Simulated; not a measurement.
This WBr4Cl2 structure is the end of a relaxation. The cell was found from a structure generator's guess, not taken from experiment.

All numbers below come from DFT PBE, scalar-relativistic, plane waves, PAW. Cutoff 420 eV, Γ-centred mesh, Gaussian smearing, no spin polarisation.

```yaml
crystal:
  lattice:
    - [5.35777, -6.18828, 0.00000]
    - [5.35777, 6.18828, 0.00000]
    - [0.00000, 0.00000, 3.57645]
  atoms:
    - { symbol: W, position: [0.00000, 0.00000, 0.00000] }
    - { symbol: Br, position: [0.17347, 0.17347, 0.50000] }
    - { symbol: Br, position: [0.19723, 0.80277, 0.00000] }
    - { symbol: Br, position: [0.82653, 0.82653, 0.50000] }
    - { symbol: Br, position: [0.80277, 0.19723, 0.00000] }
    - { symbol: Cl, position: [0.00000, 0.50000, 0.00000] }
    - { symbol: Cl, position: [0.50000, 0.00000, 0.00000] }
```

The zero of energy is the elements' standard structures at the same level (Cl₂ as a molecule); no fitted shifts are applied. The references include crystalline Br.

Task: Find its symmetry and describe it.

Result: Cmmm (No. 65). Conventional cell: a = 10.716 Å, b = 12.377 Å, c = 3.576 Å. Around W lie 6 Br at 2.44–2.58 Å; around Br on a site of symmetry 2mm lie 2 W at 2.58 Å; around Br on a site of symmetry m2m lie 1 W at 2.44 Å and 2 Cl at 2.76 Å; around Cl lie 2 Br at 2.76 Å.

Task: How far does it lie from the elements in energy?

Result: −0.18 eV/atom.

Task: Is it a metal?

Result: Yes, bands cross the Fermi level on the 4×4×10 mesh.

The last run used a 4×4×10 mesh (in the run's order of axes) for its 7-atom cell and Gaussian smearing of 0.10 eV. The end has C2/m (No. 12) at a tolerance of 0.01 Å; the cell shown is made exact in the group found at 0.05 Å. Spin–orbit coupling, which can matter for W, is left out. The cell is a metal run without spin; a magnetic state may lie lower. The reference form of Br is held partly by dispersion forces, which this level lacks. Symmetry constrained the relaxation, so the result can be a saddle point. Another cell of the same search, in P1, lies 0.45 eV/atom lower, so this cell isn't the stable form at this level.

Wall-clock times with 7 atoms in the input, where recorded: PBE single point, 28 s on one thread; PBE cell relaxation (4 runs), 43 s to 9.3 min each on 1 to 4 threads. They ran on Arm Neoverse V1. Launch command of the longest: `dft run input.yaml --threads 1 --pin off --max-ram 2560MiB --backend cpu --events-out ev --progress --plain --runs-dir out`. Each time covers all that its run computed. The hosts were shared, so the times are rough. The program was a development build.
